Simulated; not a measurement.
Cd started on a Mg site in rocksalt MgO, 64 atoms, charge −1

Level of theory: DFT, PBEsol, PAW, plane waves.

Command (of this form; memory limits and the device number are left out):

```sh
dft run in.yaml --threads 7 --pin off --runs-dir r --events-out ev --progress --plain
```

The input less its lattice and atoms (starting moments on atoms near the defect: 1 μB in all):

```yaml
crystal:
  symmetry: { detect: false }
kpoints:
  mp_grid: { grid: [1, 1, 1], shift: [0.25, 0.25, 0.25] }
hamiltonian:
  xc: pbesol
total_charge: -1
magnetization:
  spin_polarized: true
scf:
  occupations: { method: fermi_dirac, width: 0.01 }
relax:
  f_tol: 0.03
  max_steps: 80
  escape_saddle: false
  adjacent_minimum: "off"
output:
  forces: true
  eigenvalues: true
  populations: true
  charged_corrections: { epsilon: 9.8 }
```

Start:

```xyz
64
Lattice="8.4288 0.0000 0.0000 0.0000 8.4288 0.0000 0.0000 0.0000 8.4288" Properties=species:S:1:pos:R:3 pbc="T T T"
O     2.0930    8.4030    0.0243
O     2.0863    8.4117    4.2214
O     2.1129    4.2218    0.0117
O     2.0849    4.2298    4.2325
O     6.3519    0.0132    8.3839
O     6.3323    0.0290    4.1933
O     6.3436    4.1978    8.4146
O     6.3440    4.1838    4.1815
O     8.4088    2.1287    0.0142
O     8.4158    2.0914    4.2162
O     8.4147    6.3276    8.4151
O     8.4009    6.3266    4.2080
O     4.2166    2.1216    8.4150
O     4.2130    2.0983    4.2252
O     4.2432    6.3045    0.0097
O     4.2032    6.3478    4.1976
O     8.4234    8.4233    2.0760
O     8.4155    8.4226    6.3088
O     8.4157    4.2038    2.0874
O     8.4196    4.2066    6.3360
O     4.2285    8.4165    2.0860
O     4.2189    0.0373    6.3491
O     4.2261    4.2500    2.1009
O     4.2437    4.2300    6.2830
O     2.1200    2.0939    2.1014
O     2.0943    2.0976    6.3107
O     2.0830    6.3566    2.1101
O     2.1111    6.3301    6.3415
O     6.3113    2.1110    2.0768
O     6.3357    2.1115    6.3109
O     6.3301    6.3190    2.1397
O     6.3478    6.3299    6.3642
Mg    8.4228    8.4234    8.4143
Mg    8.4166    0.0448    4.2094
Mg    0.0203    4.2081    0.0306
Mg    8.4219    4.1987    4.2102
Mg    4.2324    8.3959    0.0036
Mg    4.2076    8.4190    4.2178
Mg    4.2296    4.2088    8.4119
Mg    2.1102    2.1180    0.0198
Mg    2.1336    2.1098    4.2300
Mg    2.0968    6.3129    0.0137
Mg    2.0937    6.3164    4.2463
Mg    6.3332    2.1025    8.4095
Mg    6.3205    2.1024    4.1967
Mg    6.2947    6.3068    0.0089
Mg    6.3426    6.2827    4.2126
Mg    2.0601    0.0016    2.1369
Mg    2.1232    8.3945    6.3039
Mg    2.1009    4.2344    2.1398
Mg    2.1051    4.2132    6.3390
Mg    6.3145    8.4125    2.1059
Mg    6.2979    0.0322    6.3260
Mg    6.3437    4.2197    2.1059
Mg    6.3176    4.1946    6.3371
Mg    0.0271    2.1204    2.1363
Mg    8.4159    2.0843    6.3402
Mg    0.0166    6.2953    2.1211
Mg    0.0100    6.2999    6.3196
Mg    4.2286    2.1017    2.1321
Mg    4.2024    2.1197    6.3278
Mg    4.2025    6.3577    2.1201
Mg    4.2123    6.3080    6.3055
Cd    4.1952    4.2061    4.2340
```

Steps:

| step | energy less the first (eV) | largest force component (eV/Å) |
| --- | --- | --- |
| start | 0.000 | 3.319 |
| 1 | -0.989 | 1.343 |
| 2 | -1.314 | 0.251 |
| 3 | -1.329 | 0.045 |
| 4 | -1.329 | 0.002 |

A structure on the way, about -0.99 eV from the start:

```
O Mg Cd
1.0
     8.42881    0.00000    0.00000
     0.00000    8.42881    0.00000
     0.00000    0.00000    8.42881
O Mg Cd
32 31 1
Direct
  0.24845 0.99816 0.00097
  0.24875 0.99860 0.49990
  0.24916 0.50097 0.99950
  0.23914 0.50146 0.49992
  0.75185 0.00149 0.99779
  0.75139 0.00308 0.49966
  0.75063 0.49890 0.99960
  0.76038 0.49785 0.49772
  0.99903 0.25141 0.00011
  0.99918 0.24807 0.49864
  0.99941 0.74974 0.99938
  0.99822 0.74987 0.49970
  0.50011 0.25210 0.99858
  0.49936 0.23984 0.50056
  0.50301 0.74966 0.00082
  0.49951 0.76057 0.49923
  0.00043 0.00032 0.24899
  0.99954 0.00091 0.75033
  0.99913 0.49966 0.24770
  0.99928 0.50050 0.75059
  0.50242 0.99809 0.24765
  0.50058 0.00173 0.75208
  0.50044 0.50234 0.24197
  0.50242 0.50063 0.75751
  0.25020 0.24821 0.24964
  0.24962 0.25021 0.74891
  0.24803 0.75174 0.24929
  0.24972 0.75148 0.75046
  0.74814 0.25040 0.24949
  0.75184 0.24975 0.75102
  0.75132 0.75015 0.25103
  0.75070 0.74980 0.75135
  0.99901 0.99866 0.00030
  0.99894 0.00354 0.50130
  0.00030 0.49892 0.00183
  0.99916 0.49811 0.49982
  0.50074 0.99814 0.00012
  0.50043 0.99887 0.49990
  0.50041 0.50004 0.00085
  0.25075 0.25071 0.00173
  0.25174 0.24957 0.50170
  0.24909 0.75003 0.00038
  0.24861 0.75017 0.50158
  0.75135 0.24987 0.00079
  0.75043 0.24944 0.50014
  0.74827 0.74879 0.99854
  0.75325 0.74766 0.49809
  0.24635 0.99904 0.25130
  0.25141 0.99796 0.74814
  0.24961 0.50106 0.25088
  0.24815 0.50032 0.75085
  0.75059 0.99888 0.25160
  0.74848 0.00180 0.75202
  0.75170 0.50049 0.25007
  0.75057 0.49766 0.75312
  0.00129 0.25130 0.25120
  0.99965 0.24906 0.75088
  0.00171 0.74881 0.25142
  0.99904 0.74929 0.75050
  0.50084 0.24835 0.25110
  0.49942 0.24886 0.75143
  0.49942 0.75263 0.25108
  0.49951 0.74837 0.74944
  0.49878 0.49905 0.50200
```

End:

```xyz
64
Lattice="8.4288 0.0000 0.0000 0.0000 8.4288 0.0000 0.0000 0.0000 8.4288" Properties=species:S:1:pos:R:3 pbc="T T T"
O     2.0991    8.4281    0.0021
O     2.0817    8.4278    4.2165
O     2.0817    4.2136    0.0013
O     1.9539    4.2132    4.2154
O     6.3297    8.4277    0.0017
O     6.3472    8.4280    4.2161
O     6.3471    4.2134    0.0023
O     6.4751    4.2138    4.2172
O     0.0003    2.0982    0.0021
O     8.4287    2.0808    4.2164
O     8.4286    6.3288    0.0017
O     0.0002    6.3462    4.2161
O     4.2146    2.0808    0.0016
O     4.2141    1.9529    4.2158
O     4.2143    6.3463    0.0022
O     4.2147    6.4741    4.2168
O     0.0002    8.4281    2.1010
O     8.4286    8.4277    6.3316
O     8.4284    4.2136    2.0836
O     0.0005    4.2134    6.3490
O     4.2146    8.4276    2.0836
O     4.2143    8.4282    6.3490
O     4.2135    4.2130    1.9556
O     4.2153    4.2140    6.4768
O     2.1046    2.1037    2.1064
O     2.1050    2.1040    6.3262
O     2.1049    6.3236    2.1067
O     2.1045    6.3231    6.3258
O     6.3244    2.1040    2.1067
O     6.3240    2.1034    6.3258
O     6.3239    6.3230    2.1064
O     6.3242    6.3234    6.3260
Mg    0.0000    8.4279    0.0019
Mg    0.0001    8.4279    4.2163
Mg    0.0000    4.2135    0.0019
Mg    0.0001    4.2135    4.2163
Mg    4.2145    8.4279    0.0019
Mg    4.2145    8.4279    4.2163
Mg    4.2144    4.2135    0.0019
Mg    2.1078    2.1068    0.0018
Mg    2.0961    2.0952    4.2163
Mg    2.1076    6.3204    0.0018
Mg    2.0961    6.3319    4.2162
Mg    6.3213    2.1067    0.0019
Mg    6.3328    2.0951    4.2163
Mg    6.3211    6.3202    0.0019
Mg    6.3328    6.3318    4.2162
Mg    2.1078    8.4280    2.1096
Mg    2.1076    8.4279    6.3232
Mg    2.0960    4.2136    2.0978
Mg    2.0963    4.2136    6.3344
Mg    6.3213    8.4279    2.1094
Mg    6.3211    8.4278    6.3230
Mg    6.3327    4.2135    2.0981
Mg    6.3329    4.2134    6.3347
Mg    0.0001    2.1068    2.1096
Mg    0.0001    2.1066    6.3231
Mg    0.0000    6.3204    2.1094
Mg    0.0000    6.3202    6.3230
Mg    4.2145    2.0951    2.0979
Mg    4.2145    2.0952    6.3345
Mg    4.2144    6.3318    2.0980
Mg    4.2143    6.3319    6.3347
Cd    4.2145    4.2135    4.2162
```

Self-consistency was reached.

Time: 56 s of wall time on 7 threads of a Neoverse-V2 processor, on a host shared with other runs; peak host memory 2.5 GiB.

Question: How much energy did the relaxation gain, and which atom moved most?

Answer: 1.33 eV in 4 steps, from a start with small random displacements; atom 24 (O) moved 0.20 Å, the median atom 0.03 Å (drift of the whole cell removed).

The moment started at 1 μB and ended at 1.0 μB; no other spin state is shown. The one k point has no symmetry partners, which can distort the end along one axis.
